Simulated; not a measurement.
Structure relaxation of W2C3

All numbers below come from DFT PBE, scalar-relativistic, plane waves, PAW. Cutoff 420 eV, Γ-centred k mesh, Gaussian smearing, no spin polarisation in the final step.

A relaxed cell is given with its space group left out.

```yaml
crystal:
  lattice:
    - [4.26438, -2.74712, 0.00000]
    - [4.26438, 2.74712, 0.00000]
    - [-2.52031, 0.00000, 4.96380]
  atoms:
    - { symbol: W, position: [0.15602, 0.68087, 0.96110] }
    - { symbol: W, position: [0.31913, 0.84398, 0.53890] }
    - { symbol: W, position: [0.84398, 0.31913, 0.03890] }
    - { symbol: W, position: [0.68087, 0.15602, 0.46110] }
    - { symbol: C, position: [0.93492, 0.72239, 0.27437] }
    - { symbol: C, position: [0.27761, 0.06508, 0.22563] }
    - { symbol: C, position: [0.06508, 0.27761, 0.72563] }
    - { symbol: C, position: [0.72239, 0.93492, 0.77437] }
    - { symbol: C, position: [0.46234, 0.53766, 0.75000] }
    - { symbol: C, position: [0.53766, 0.46234, 0.25000] }
```

Formation energies are uncorrected and refer to the elements' standard structures at the same level.

**Question.** What space group does it have?

**Answer.** C2/c (No. 15). Conventional cell: a = 8.529 Å, b = 5.494 Å, c = 5.567 Å, β = 116.9°. W is coordinated by 5 C at 2.03–2.19 Å and 1 C at 2.31 Å; around C on Wyckoff site f (4 atoms of the primitive cell) lie 3 W at 2.10–2.12 Å and 1 W at 2.31 Å; around C on Wyckoff site e (2 atoms of the primitive cell) lie 2 W at 2.03 Å and 2 W at 2.19 Å.

**Question.** What is its formation energy per atom?

**Answer.** 0.93 eV/atom.

**Question.** Is it a metal?

**Answer.** Yes, bands cross the Fermi level on the 8×8×8 mesh.

The final run used a 8×8×8 mesh on its 10-atom cell and 0.10 eV smearing. The k mesh leaves about 4 meV/atom of noise in metals. Spin–orbit coupling is left out. The cell came from a trial start, so W2C3 may not exist in this structure.

Time and hardware: 5 timed runs behind this took 2.5 s to 12 min of wall time each (median 18 s), on one thread (processor not recorded). Of these: PBE single point, 18 s; PBE cell relaxation (2 runs), 2.8 to 12 min each. Launch command of the longest: `dft run input.yaml --threads 1 --pin off --max-ram 2560MiB --backend cpu --events-out ev --progress --plain --runs-dir out`. The times give a sense of scale, and aren't a controlled comparison. The program was a development build.
